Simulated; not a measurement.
# Structure search for MgCd3Te4

Computed with DFT PBE, scalar-relativistic, plane waves, PAW. Settings: cutoff 420 eV, Γ-centred meshes spaced at most about 0.3 Å⁻¹ (2π included), Gaussian smearing. No spin polarisation.

Formation energies are uncorrected and refer to the elements' standard structures at the same level.

All energies are static (0 K, no zero-point motion). Larger cells and other orderings weren't all tried, so the list isn't exhaustive. Spin–orbit coupling, which can matter for Te, is left out. Kohn–Sham gaps at this level usually fall short of measured ones. The missing spin–orbit coupling can work the other way here. The reference form of Te is held partly by dispersion forces, which this level lacks.

Invented guesses were relaxed alike, and ends that match in structure were merged. ΔE counts from the first row. Coordination counts Te atoms around Cd and Mg (those within 1.25 times the shortest such distance or 1.15 times the sum of covalent radii). The ends were matched against large subsets of the Crystallography Open Database and the Materials Project, so a missing match doesn't prove that a structure is unreported.

| # | reached from | type and space group | atoms | Å³/atom | coordination | ΔE (meV/atom) | gap on mesh (eV) | in databases |
| --- | --- | --- | --- | --- | --- | --- | --- | --- |
| 1 | Mg and Cd ordered on zinc blende sites | I-42m (No. 121) | 8 | 35.8 | Mg 4, Cd 4 | 0 | 1.02 | no match |
| 2 | Mg and Cd ordered on zinc blende sites | P-4m2 (No. 115) | 8 | 35.8 | Mg 4, Cd 4 | 0 | 0.96 | no match |
| 3 | Mg and Cd ordered on wurtzite sites | P3m1 (No. 156) | 8 | 35.8 | Mg 4, Cd 4 | 3 | 0.90 | no match |

The first two are tied within the noise. The first: Space group I-42m (No. 121), tetragonal, a = 6.591 Å, c = 13.181 Å. Mg is surrounded by 4 Te at 2.82 Å; Cd on a site of symmetry -4 has 4 Te at 2.86 Å; Cd on a site of symmetry -42m has 4 Te at 2.87 Å; Te has 1 Mg at 2.82 Å and 3 Cd at 2.86–2.87 Å. Its energy over the elements is −0.567 eV/atom. It lies below the elements, which doesn't yet make it stable against other compounds or structures. An observed structure of this formula, if there is one, may be missing.

```yaml
crystal:
  lattice:
    - [-3.29532, 3.29532, 6.59047]
    - [3.29532, -3.29532, 6.59047]
    - [3.29532, 3.29532, -6.59047]
  atoms:
    - { symbol: Mg, position: [0.00000, 0.00000, 0.00000] }
    - { symbol: Cd, position: [0.75000, 0.25000, 0.50000] }
    - { symbol: Cd, position: [0.50000, 0.50000, 0.00000] }
    - { symbol: Cd, position: [0.25000, 0.75000, 0.50000] }
    - { symbol: Te, position: [0.87660, 0.37064, 0.00000] }
    - { symbol: Te, position: [0.62936, 0.62936, 0.50596] }
    - { symbol: Te, position: [0.37064, 0.87660, 0.00000] }
    - { symbol: Te, position: [0.12340, 0.12340, 0.49404] }
```

The second: Space group P-4m2 (No. 115), tetragonal, a = 4.670 Å, c = 13.134 Å. Mg is surrounded by 4 Te at 2.82 Å; Cd on a site of symmetry -4m2 is surrounded by 4 Te at 2.86 Å; Cd on a site of symmetry 2mm is surrounded by 4 Te at 2.86–2.87 Å; Te on its first site has 2 Mg at 2.82 Å and 2 Cd at 2.87 Å; 1 more site not described. Counting Te atoms around Cd and Mg, the first and the second both have Mg 4, Cd 4. Shaken at random and relaxed again, row 1 came back. Cells without such a test can be saddle points.

```cif
data_structure
_symmetry_space_group_name_H-M 'P-4m2'
_symmetry_Int_Tables_number 115
_cell_length_a 4.6696
_cell_length_b 4.6696
_cell_length_c 13.1342
_cell_angle_alpha 90.000
_cell_angle_beta 90.000
_cell_angle_gamma 90.000
_cell_volume 286.39
loop_
_atom_site_label
_atom_site_type_symbol
_atom_site_symmetry_multiplicity
_atom_site_Wyckoff_symbol
_atom_site_fract_x
_atom_site_fract_y
_atom_site_fract_z
_atom_site_occupancy
Mg1 Mg 1 d 0.00000 0.00000 0.50000 1
Cd1 Cd 1 a 0.00000 0.00000 0.00000 1
Cd2 Cd 2 f 0.50000 0.50000 0.25249 1
Te1 Te 2 g 0.50000 0.00000 0.37928 1
Te2 Te 2 g 0.50000 0.00000 0.87378 1
```
